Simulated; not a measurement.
Level of theory: DFT PBE, scalar-relativistic, plane waves, PAW. Settings: cutoff 420 eV, Γ-centred meshes spaced at most about 0.3 Å⁻¹, and about 0.25 Å⁻¹ or finer for metals (2π included), Gaussian smearing. No spin polarisation.

All energies are static (0 K, no zero-point motion).

Compare these two cells of NaB4, each relaxed at this level.

1. Space group P1 (No. 1), triclinic, a = 3.221 Å, b = 3.710 Å, c = 11.080 Å, α = 90.0°, β = 90.4°, γ = 90.6°. Na on its first site is surrounded by 4 B at 2.75–2.79 Å, 4 B at 2.95–3.06 Å, 2 Na at 3.22 Å and 4 B at 3.29–3.45 Å; around Na on its second site lie 8 B at 2.78–2.97 Å, 2 Na at 3.22 Å and 4 B at 3.42–3.53 Å; around B on its first site lie 4 B at 1.61–1.71 Å and 2 Na at 2.75–2.76 Å; B on its second site is surrounded by 4 B at 1.61–1.72 Å and 2 Na at 2.78 Å; B on its third site is surrounded by 2 B at 1.61 Å, 2 B at 1.72–1.73 Å, 2 B at 2.85–2.86 Å and 2 Na at 2.95–2.96 Å; 5 more sites not described.

2. Space group Pmmm (No. 47), orthorhombic, a = 3.393 Å, b = 4.216 Å, c = 4.438 Å. Na has 8 B at 2.81 Å and 8 B at 3.18 Å; B on a site of symmetry 2mm is surrounded by 4 B at 1.66–1.73 Å, 2 B at 2.94 Å, 2 B at 3.10 Å and 4 Na at 3.18 Å; B on a site of symmetry mm2 is surrounded by 1 B at 1.54 Å, 2 B at 1.67 Å and 4 Na at 2.81 Å.

Question: Which form is favoured at zero pressure, and by what margin per atom?

Answer: Cell 1 is lower, by 76 meV/atom. Cell 1 has space group P1 (No. 1), 13.2 Å³/atom and no gap on its mesh; cell 2 has space group Pmmm (No. 47), 12.7 Å³/atom and no gap. Counting B atoms around Na (those within 1.25 times the shortest such distance or 1.15 times the sum of covalent radii; a plus sign parts nearer from farther groups; a slash parts the counts of unlike sites), cell 1 has Na 12/8+4 and cell 2 has Na 8+8. Cell 1 holds B–B chains (shortest 1.61 Å); cell 2 holds B–B nets (shortest 1.54 Å). The lower one is the more open, so pressure narrows the difference. Even the lower one lies +0.23 eV/atom against the reference forms of the elements (uncorrected), so neither is stable at this level. Origin: cell 1, invented, then shaken at random and relaxed again; cell 2, invented. The lowest form computed isn't among them: it has space group Cc (No. 9), 10.4 Å³/atom and lies 48 meV/atom below the best shown.

Cells relaxed within their symmetry can be saddle points. Some structure types and database cells were kept out of the candidates from the start, so a known form may be missing.
